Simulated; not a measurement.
## Structure relaxation of CuTe2

Theory: DFT PBE, scalar-relativistic, plane waves, PAW. Cutoff 420 eV, Γ-centred k mesh, Gaussian smearing, no spin polarisation in the final step.

CuTe2 was placed on the fluorite structure type (Fm-3m, No. 225), with Cu in place of Ca, Te in place of F, at a guessed volume.

```
CELL_PARAMETERS angstrom
0.00000 3.30849 3.30849
3.30849 0.00000 3.30849
3.30849 3.30849 0.00000
ATOMIC_POSITIONS crystal
Cu 0.00000 0.00000 0.00000
Te 0.25000 0.25000 0.25000
Te 0.75000 0.75000 0.75000
```

Cell and atoms relax at zero pressure; the relaxation can't lower the symmetry of the start. After a coarse first stage the cell is made exact in the group found at 0.06 Å.

Formation energies are uncorrected and refer to the elements' standard structures at the same level.

Q: What does it relax into?

A: It keeps Fm-3m (No. 225). The result has the fluorite structure. Conventional cell: a = 6.751 Å. Cu has 8 Te at 2.92 Å; around Te lie 4 Cu at 2.92 Å and 6 Te at 3.38 Å.

```xyz
3
Lattice="0.0000 3.3755 3.3755 3.3755 0.0000 3.3755 3.3755 3.3755 0.0000" Properties=species:S:1:pos:R:3 pbc="T T T"
Cu    0.0000    0.0000    0.0000
Te    1.6878    1.6878    1.6878
Te    5.0633    5.0633    5.0633
```

Q: What are its volume, energy, density and gap?

A: The volume per atom is 25.64 Å³. The density is 6.88 g/cm³, the energy over the elements is 0.23 eV/atom and the gap on the 12×12×12 mesh is 0 eV (a metal).

The final run used a 12×12×12 mesh on its 3-atom cell and 0.10 eV smearing. The k mesh leaves about 4 meV/atom of noise in metals. Spin–orbit coupling is left out. A structure relaxed within its symmetry needn't be a true minimum. The steps took about 50 core-seconds in all.

Cost: 3 runs of about 0.89 core-minutes in all, on Arm Neoverse V1 (shared hosts).